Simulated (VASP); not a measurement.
# KCl, equation of state: which settings are enough?

KCl, Fm-3m (no. 225), 2 atoms in the cell. PBEsol; PAW potentials K_sv, Cl (PBE set). VASP 6.6.1.

Wanted: equilibrium volume within 0.2 %; bulk modulus within 1 %.

What the run is for: equation of state.

The series start from Plane-wave cutoff (eV): 340; k-point mesh: 6 × 6 × 6; Volumes: 5 from 0.92 to 1.08; Precision mode (PREC): Accurate; Aspherical gradient terms in the spheres (LASPH): yes; Electronic threshold (eV): 1e-6. Each series keeps the choices made before it, and each single choice may use up half of a tolerance. Times cover all steps of a run.

## Plane-wave cutoff (eV)

| Plane-wave cutoff (eV) | Equilibrium volume (Å³/atom) | Bulk modulus (GPa) | Time (s) |
|---|---|---|---|
| 210 | 30.97 | 20.43 | 22 |
| 260 | 30.6 | 17.78 | 24 |
| 300 | 30.6 | 18.53 | 31 |
| 340 | 30.58 | 18.41 | 26 |
| 390 | 30.58 | 18.37 | 35 |
| 460 | 30.58 | 18.34 | 33 |
| 550 | 30.57 | 18.41 | 40 |
| 650 (reference) | 30.57 | 18.39 | 50 |

Chosen: 340, the loosest value from which every tighter one stays within half of the tolerance.

## k-point mesh

| k-point mesh | Equilibrium volume (Å³/atom) | Bulk modulus (GPa) | Time (s) |
|---|---|---|---|
| 2 × 2 × 2 | 31.32 | 17.47 | 17 |
| 3 × 3 × 3 | 30.62 | 18.31 | 18 |
| 4 × 4 × 4 | 30.59 | 18.5 | 21 |
| 5 × 5 × 5 | 30.59 | 18.25 | 22 |
| 6 × 6 × 6 | 30.58 | 18.41 | 26 |
| 8 × 8 × 8 | 30.58 | 18.34 | 36 |
| 10 × 10 × 10 (reference) | 30.58 | 18.36 | 53 |

Chosen: 6 × 6 × 6.

## Volumes

| Volumes | Equilibrium volume (Å³/atom) | Bulk modulus (GPa) | Time (s) |
|---|---|---|---|
| 5 from 0.88 to 1.12 | 30.58 | 18.38 | 27 |
| 5 from 0.92 to 1.08 | 30.58 | 18.41 | 26 |
| 7 from 0.91 to 1.09 (reference) | 30.58 | 18.42 | 41 |

Chosen: 5 from 0.88 to 1.12.

## Precision mode (PREC)

| Precision mode (PREC) | Equilibrium volume (Å³/atom) | Bulk modulus (GPa) | Time (s) |
|---|---|---|---|
| SingleN | 30.61 | 18.2 | 20 |
| Normal | 30.59 | 18.35 | 21 |
| Accurate (reference) | 30.58 | 18.38 | 27 |

Chosen: Normal.

## Aspherical gradient terms in the spheres (LASPH)

| Aspherical gradient terms in the spheres (LASPH) | Equilibrium volume (Å³/atom) | Bulk modulus (GPa) | Time (s) |
|---|---|---|---|
| yes | 30.59 | 18.35 | 21 |
| no | 30.59 | 18.35 | 18 |

Chosen: yes; no other choice that stays within half of the tolerance saves 30 % of the time.

## Electronic threshold (eV)

| Electronic threshold (eV) | Equilibrium volume (Å³/atom) | Bulk modulus (GPa) | Time (s) |
|---|---|---|---|
| 0.001 | 30.57 | 18.27 | 13 |
| 0.0001 | 30.59 | 18.35 | 14 |
| 1e-5 | 30.59 | 18.35 | 15 |
| 1e-6 | 30.59 | 18.35 | 21 |
| 1e-7 (reference) | 30.59 | 18.35 | 19 |

Chosen: 0.001.

## All choices together

| Input | Equilibrium volume (Å³/atom) | Bulk modulus (GPa) |
|---|---|---|
| the program's defaults (naive) | 30.6 | 16.55 |
| chosen settings | 30.57 | 18.27 |
| reference settings throughout | 30.57 | 18.4 |

The tolerance is met.

## The input

INCAR:
```
GGA      = PS             # functional
ISMEAR   = 0              # smearing method
SIGMA    = 0.03           # smearing width, eV
LWAVE    = False          # write WAVECAR
LCHARG   = False          # write CHGCAR
ISIF     = 2              # what is computed and relaxed
NSW      = 0              # ionic steps
PREC     = Normal         # precision mode
LASPH    = True           # aspherical terms in the spheres
LREAL    = False          # projectors in reciprocal space
ALGO     = Normal         # electronic algorithm
EDIFF    = 0.001          # SCF threshold, eV
NELM     = 120            # most SCF steps
GGA_COMPAT= False        
ENCUT    = 340            # plane-wave cutoff, eV
EFERMI   = MIDGAP        
```

KPOINTS:
```
Automatic mesh
0
Gamma
  6 6 6
  0 0 0
```

POSCAR.step1:
```
KCl
1.0
    0.0000000000      3.0152117675      3.0152117675
    3.0152117675      0.0000000000      3.0152117675
    3.0152117675      3.0152117675      0.0000000000
K Cl
1 1
Direct
    0.0000000000      0.0000000000      0.0000000000
    0.5000000000      0.5000000000      0.5000000000
```

POSCAR.step2:
```
KCl
1.0
    0.0000000000      3.0822383035      3.0822383035
    3.0822383035      0.0000000000      3.0822383035
    3.0822383035      3.0822383035      0.0000000000
K Cl
1 1
Direct
    0.0000000000      0.0000000000      0.0000000000
    0.5000000000      0.5000000000      0.5000000000
```

POSCAR.step3:
```
KCl
1.0
    0.0000000000      3.1464700000      3.1464700000
    3.1464700000      0.0000000000      3.1464700000
    3.1464700000      3.1464700000      0.0000000000
K Cl
1 1
Direct
    0.0000000000      0.0000000000      0.0000000000
    0.5000000000      0.5000000000      0.5000000000
```

POSCAR.step4:
```
KCl
1.0
    0.0000000000      3.2081811574      3.2081811574
    3.2081811574      0.0000000000      3.2081811574
    3.2081811574      3.2081811574      0.0000000000
K Cl
1 1
Direct
    0.0000000000      0.0000000000      0.0000000000
    0.5000000000      0.5000000000      0.5000000000
```

POSCAR.step5:
```
KCl
1.0
    0.0000000000      3.2676053833      3.2676053833
    3.2676053833      0.0000000000      3.2676053833
    3.2676053833      3.2676053833      0.0000000000
K Cl
1 1
Direct
    0.0000000000      0.0000000000      0.0000000000
    0.5000000000      0.5000000000      0.5000000000
```

Commands (each step's output is kept before the next begins):
```
cat potpaw_PBE.64/K_sv/POTCAR potpaw_PBE.64/Cl/POTCAR > POTCAR
cp POSCAR.step1 POSCAR
mpirun -np 1 vasp_std > vasp.out
cp POSCAR.step2 POSCAR
mpirun -np 1 vasp_std > vasp.out
cp POSCAR.step3 POSCAR
mpirun -np 1 vasp_std > vasp.out
cp POSCAR.step4 POSCAR
mpirun -np 1 vasp_std > vasp.out
cp POSCAR.step5 POSCAR
mpirun -np 1 vasp_std > vasp.out
```

The chosen input took VASP 6.6.1 13 s on 1 core (Intel Xeon 6975P-C (Granite Rapids)), a shared host.

## An input that fails: cutoff far too low, on coarse grids (PREC = Low)

It runs to its end, but against the unchanged starting input it is off by 5.3 % in the equilibrium volume, 379 % in the bulk modulus.

Changes against the starting input:
```
(all steps)
- PREC = Accurate
- NELM = 120
- ENCUT = 340
+ PREC = Low
+ NELM = 67
+ ENCUT = 160
```
